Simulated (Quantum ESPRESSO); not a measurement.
Input of a Quantum ESPRESSO 7.5 run:

File pw.in:

```
&CONTROL
  calculation = 'relax'
  prefix = 'pwscf'
  outdir = './tmp'
  pseudo_dir = './pseudo'
  tprnfor = .true.
  tstress = .true.
  disk_io = 'low'
  nstep = 40
  forc_conv_thr = 0.0001
  etot_conv_thr = 1d-05
/
&SYSTEM
  ibrav = 0
  nat = 2
  ntyp = 2
  ecutwfc = 88
  nbnd = 15
  occupations = 'smearing'
  smearing = 'gaussian'
  degauss = 0.00073499
/
&ELECTRONS
  conv_thr = 4d-10
  electron_maxstep = 120
  mixing_beta = 0.5
/
&IONS
  ion_dynamics = 'bfgs'
/
ATOMIC_SPECIES
In   114.8180 In.upf
P     30.9738 P.upf
CELL_PARAMETERS angstrom
   0.0147030000    2.9406000000    2.9406000000
   2.9553030000    0.0000000000    2.9553030000
   2.9406000000    2.9406000000    0.0147030000
ATOMIC_POSITIONS crystal
In     0.0000000000    0.0000000000    0.0000000000
P      0.2500000000    0.2500000000    0.2500000000
K_POINTS automatic
8 8 8 0 0 0
```

Potentials or basis: PseudoDojo 0.4.1 SR PBEsol standard.

Command:

```sh
$ OMP_NUM_THREADS=1 pw.x -in pw.in > pw.out
```

Task: What does it give for the band gap on the k mesh?

Result: 0.52 eV, direct.

Task: What does it give for the energy gained by relaxing?

Result: 0.2 meV/atom.

Stress tensor (GPa, compression positive):
```
 0.00  0.00 -0.43
 0.00  0.00  0.00
-0.43  0.00  0.00
```

Caveat: spin-orbit coupling is left out, which moves the levels of the heavy elements.

Run time: the PBEsol relaxation behind this (2 atoms in its input) needed 6.3 min on one thread of AMD EPYC 7R43 (Zen 3). The host was shared with other jobs.
